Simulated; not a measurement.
**Ba2CuBrO2: reading a single point**

```
Ba Cu Br O
1.0
     3.98636    0.03663    0.09548
    -1.96146    3.86376   -0.09625
    -1.76390    1.14741    9.58722
Ba Cu Br O
2 1 1 2
Direct
  0.74300 0.25543 0.24139
  0.24083 0.73051 0.76046
  0.50224 0.50687 0.49856
  0.99977 0.99933 0.00310
  0.43685 0.55820 0.31499
  0.56147 0.44746 0.68187
```

Method: LDA, with on-site exact exchange 0.28 on Cu d (all-electron-ortho-atomic projectors), collinear spin; PAW, plane waves to 420 eV, 5×5×2 (shifted by 0, 0, 0.5 steps) mesh, fermi-dirac occupations (width 0.0714 eV), atoms fixed.

The state carries no moments; the state need not be the lowest.

- Forces: The largest is on O6: 0.62 eV/Å, components (0.27, -0.51, 0.21). It makes 111° with the line to a nearest neighbour, Cu3 at 1.77 Å.
- Electronic structure: The gap on the k mesh is 2.75 eV; the mesh may miss the band edges, so the true gap of this level can be smaller.
- Stress: The pressure is -0.2 GPa (compression positive), so with the atoms held at these fractions the cell is close to zero pressure. The principal stresses -4.2, -0.3, 4.0 GPa differ, so its shape would change too.
- Contacts: Cu–O at 1.77 Å: least valence density 1.03 e/Å³ and ELF 0.27 there. Ba–O at 2.40 Å: least valence density 0.43 e/Å³ and ELF 0.20 there. Br–Ba at 3.22 Å: least valence density 0.15 e/Å³ and ELF 0.12 there, a closed-shell (ionic or weak) contact. Both are smooth PAW fields, read partly inside the augmentation spheres.

Origin: a strained cell with displaced atoms, so it need not be a known compound. Caveats: the input typed no starting moments; an odd or shifted mesh can miss the band edges, so this level's true gap may be smaller.

Time and hardware: the run behind this (6 atoms in its input) took 55 s (wall time) on one thread (processor not recorded). The program was a development build.
